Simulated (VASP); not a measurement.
Ga2PN:

```
CELL_PARAMETERS angstrom
1.78500 1.03057 5.83333
-1.78500 1.03057 5.83333
0.00000 -2.06114 5.83333
ATOMIC_POSITIONS crystal
Ga 0.38800 0.38800 0.38800
Ga 0.87000 0.87000 0.87000
P 0.00000 0.00000 0.00000
N 0.50000 0.50000 0.50000
```

The cell was built by a generator and needn't be a form met in nature.

| Quantity | Value |
| --- | --- |
| Program | VASP 6.6.1 |
| Task | relaxation of cell and atoms |
| Functional | PBE |
| Potentials or basis | VASP PAW PBE potentials, release 64 (Ga_d, P, N) |
| Cutoff | 520 eV |
| k mesh | 5 × 5 × 5 |
| Occupations | gaussian, width 0.15 eV |
| Spin | no spin polarisation |

At the start: pressure 1.3 GPa; volume 16.10 Å³/atom.

Task: Where does the relaxation end?

Result: Over 5 steps the energy falls by 13.1 meV/atom and the volume is 16.22 Å³/atom (+0.8 %); space group R3m (No. 160, to 0.05 Å).

The path:
```tsv
step	energy change (eV)	largest force (eV/Å)	pressure (GPa)	volume (Å³)
1	0.0000	1.1831	1.26	64.38
2	-0.0443	0.3124	-0.47	65.56
3	-0.0458	0.3849	-0.45	65.37
4	-0.0458	0.3138	-0.71	65.41
5	-0.0524	0.0768	-0.16	64.90
```

Final structure:
```
Ga P N
1.0
     1.78265    1.02921    5.89539
    -1.78265    1.02921    5.89539
     0.00000   -2.05843    5.89539
Ga P N
2 1 1
Direct
  0.38959 0.38959 0.38959
  0.86643 0.86643 0.86643
  0.00105 0.00105 0.00105
  0.50093 0.50093 0.50093
```

Caveat: the k mesh is coarse (spacing up to 0.41 Å⁻¹), so the values aren't converged.

Time and hardware: the PBE cell relaxation behind this (4 atoms in its input) needed 36 s of wall time on 2 MPI ranks of Intel Xeon Platinum 8375C (Ice Lake). Command: `mpirun -np 2 vasp_std > vasp.out`. The host was shared with other jobs, which can slow a run.
